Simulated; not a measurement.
Method: DFT PBE, scalar-relativistic, plane waves, PAW. Cutoff 420 eV, Γ-centred meshes of about 0.25 Å⁻¹ or finer for metals and 0.3 Å⁻¹ for insulators (2π included), Gaussian smearing. No spin polarisation.

This relaxed Y3F2 cell comes from a structure search over trial cells.

```cif
data_structure
_symmetry_space_group_name_H-M 'I4/mmm'
_symmetry_Int_Tables_number 139
_cell_length_a 3.6653
_cell_length_b 3.6653
_cell_length_c 16.8775
_cell_angle_alpha 90.000
_cell_angle_beta 90.000
_cell_angle_gamma 90.000
_cell_volume 226.73
loop_
_atom_site_label
_atom_site_type_symbol
_atom_site_symmetry_multiplicity
_atom_site_Wyckoff_symbol
_atom_site_fract_x
_atom_site_fract_y
_atom_site_fract_z
_atom_site_occupancy
Y1 Y 4 e 0.00000 0.00000 0.34297 1
Y2 Y 2 a 0.00000 0.00000 0.00000 1
F1 F 4 d 0.50000 0.00000 0.25000 1
```

Problem. Is it a true minimum?

Solution. As far as tested, yes. The phonons at Γ show no imaginary mode. (Phonon run: 12×12×12 k mesh, Gaussian smearing of 0.10 eV.) After random moves of the atoms it relaxes back. Other q points weren't tested. The optical modes at Γ run from 103 to 346 cm⁻¹. Y on a site of symmetry 4mm is surrounded by 4 F at 2.41 Å and 8 Y at 3.67–3.71 Å; around Y on a site of symmetry 4/mmm lie 12 Y at 3.67–3.71 Å; around F lie 4 Y at 2.41 Å and 4 F at 2.59 Å.

An odd number of electrons in the primitive cell allows no gap without spin; a larger cell or a magnetic state could open one. The cell is a metal run without spin; a magnetic state may lie lower. Phonons of metals hang on the k mesh and the smearing.

Wall time of the runs, where recorded: PBE cell relaxation (5 atoms), 2.4 min on one thread; PBE phonon run, 11 min on 3 threads. They ran on Intel Xeon Platinum 8259CL (Skylake/Cascade Lake). Launch command of the longer: `dft run input.yaml --threads 3 --pin off --max-ram 7680MiB --backend cpu --events-out ev --progress --plain --runs-dir out`. The times give a sense of scale, and aren't a controlled comparison. The hosts were shared with other jobs. The program was a development build.
